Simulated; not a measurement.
Consider a crystal of Cd3SnS4 in space group Pm-3m (No. 221), with Cd on 3d; Sn on 1b; S on 1a and 3c. The cell of Cd3SnS4 is invented: species swapped into a database cell of Ba3SnS4, with Cd on the Ba sites.

Computed with DFT PBE, scalar-relativistic, plane waves, PAW. Cutoff 420 eV, Γ-centred mesh, Gaussian smearing, no spin polarisation.

Energies over the elements count from the elements' standard structures at the same level, with no fitted energy shifts. The references include grey tin.

**Question.** Give the relaxed lattice parameters and positions.

**Answer.**

Space group Pm-3m (No. 221). a = 5.576 Å, b = 5.576 Å, c = 5.576 Å, α = 90.00°, β = 90.00°, γ = 90.00°
```csv
atom,site,symmetry,x,y,z
Cd,3d,4/mm.m,0.0000,0.0000,0.5000
Sn,1b,m-3m,0.5000,0.5000,0.5000
S,1a,m-3m,0.0000,0.0000,0.0000
S,3c,4/mm.m,0.5000,0.5000,0.0000
```

Cd is surrounded by 6 S at 2.79 Å; Sn has 6 S at 2.79 Å; S on a site of symmetry m-3m is surrounded by 6 Cd at 2.79 Å; around S on a site of symmetry 4/mmm lie 2 Sn at 2.79 Å and 4 Cd at 2.79 Å.

**Question.** Where does its energy lie, and is it a metal?

**Answer.** The formation energy is −0.49 eV/atom. The gap on the 6×6×6 mesh of the 8-atom cell is 0 eV (a metal).

The last run used Gaussian smearing of 0.10 eV. The reference form of S is held partly by dispersion forces, which this level lacks. A structure relaxed within its symmetry needn't be a true minimum. Another cell of the same search, in I-42m, lies 33 meV/atom lower, so this cell isn't the stable form at this level.

Time and hardware: 3 of the runs behind this (PBE cell relaxation; inputs of 8 atoms) took 29 s to 4.5 min of wall time each, on one thread of Intel Xeon at 2.5 GHz (Skylake/Cascade Lake). Launch command: `dft run input.yaml --threads 1 --pin off --max-ram 2560MiB --backend cpu --events-out ev --progress --plain --runs-dir out`. The hosts were shared, so the times are rough. The program was a development build.
